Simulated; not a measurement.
## B2Ru3 under compression: one row to predict

The cell was found from a structure generator's guess, not taken from experiment.

All numbers below come from an electronic-structure code, DFT PBE, scalar-relativistic, plane waves, PAW. Settings of the last relaxation (10-atom cell): 420 eV, 12×12×2 k points, Gaussian smearing of 0.10 eV, no spin polarisation.

```cif
data_structure
_symmetry_space_group_name_H-M 'P6_3/mmc'
_symmetry_Int_Tables_number 194
_cell_length_a 2.8450
_cell_length_b 2.8450
_cell_length_c 15.6227
_cell_angle_alpha 90.000
_cell_angle_beta 90.000
_cell_angle_gamma 120.000
_cell_volume 109.51
loop_
_atom_site_label
_atom_site_type_symbol
_atom_site_symmetry_multiplicity
_atom_site_Wyckoff_symbol
_atom_site_fract_x
_atom_site_fract_y
_atom_site_fract_z
_atom_site_occupancy
B1 B 4 f 0.33333 0.66667 0.15677 1
Ru1 Ru 4 f 0.33333 0.66667 0.93144 1
Ru2 Ru 2 d 0.33333 0.66667 0.75000 1
```

The cell was set to several volumes, with shape and atoms relaxed at each where symmetry leaves them free. Pressure is positive in compression, and energies count from the lowest row. No row has a gap on its mesh.

```tsv
row	V (Å³/atom)	P (GPa)	ΔE (meV/atom)
1	9.637	51.18	186.3
2	9.965	?	?
3	10.294	21.31	41.2
4	10.622	9.75	9.7
5	10.951	-0.01	0.0
6	11.279	-8.24	8.7
7	11.608	-15.16	33.0
8	12.046	-22.67	85.2
```

Problem. Find B = −V·ΔP/ΔV from rows 4 and 6 and from rows 1 and 3, and from the two its slope B′ and its value B0 at zero pressure.

Solution. Rows 4 and 6 give −(10.622 + 11.279)/2 × (-8.24 − (9.75))/(11.279 − 10.622) = 299.8 GPa at a mean pressure of 0.75 GPa. Rows 1 and 3 give −(9.637 + 10.294)/2 × (21.31 − (51.18))/(10.294 − 9.637) = 453.1 GPa at a mean pressure of 36.24 GPa. So B′ = (453.1 − 299.8)/(36.24 − (0.75)) = 4.32 and B0 = 299.8 − 4.32 × (0.75) = 296.6 GPa. A third-order Birch–Murnaghan fit to all the energies gives B0 = 297.9 GPa and B′ = 4.6.

Problem. Estimate the pressure and energy of row 2.

Solution. From row 5, V0 = 10.951 × (1 + (-0.01)/296.6) = 10.951 Å³/atom. Murnaghan's form P = (B0/B′)·[(V0/V)^B′ − 1] gives (296.6/4.32) × [(10.951/9.965)^4.32 − 1] = 34.55 GPa; the computed pressure is 34.99 GPa, so the estimate is off by -0.44 GPa. The work of compression from row 3, with the mean of the two pressures, gives ΔE = 41.2 + (34.55 + 21.31)/2 × (10.294 − 9.965)/160.2 × 1000 = 98.6 meV/atom (1 eV/Å³ = 160.2 GPa); the computed value is 98.5 meV/atom.

All volumes keep the k mesh of the relaxed cell. A later test with randomly moved atoms came back to the same energy, though modes that don't fit the test's cell weren't probed.

Wall time of the runs with 10 atoms in the input, where recorded: PBE cell relaxation (2 runs), 66 to 84 s each; PBE fixed-volume relaxation (7 runs), 81 to 92 s each. They ran on one thread of Intel Xeon Platinum 8259CL (Skylake/Cascade Lake). Launch command: `dft run input.yaml --threads 1 --pin off --max-ram 2560MiB --backend cpu --events-out ev --progress --plain --runs-dir out`. This isn't a like-for-like benchmark. The hosts were shared, and the program was a development build.
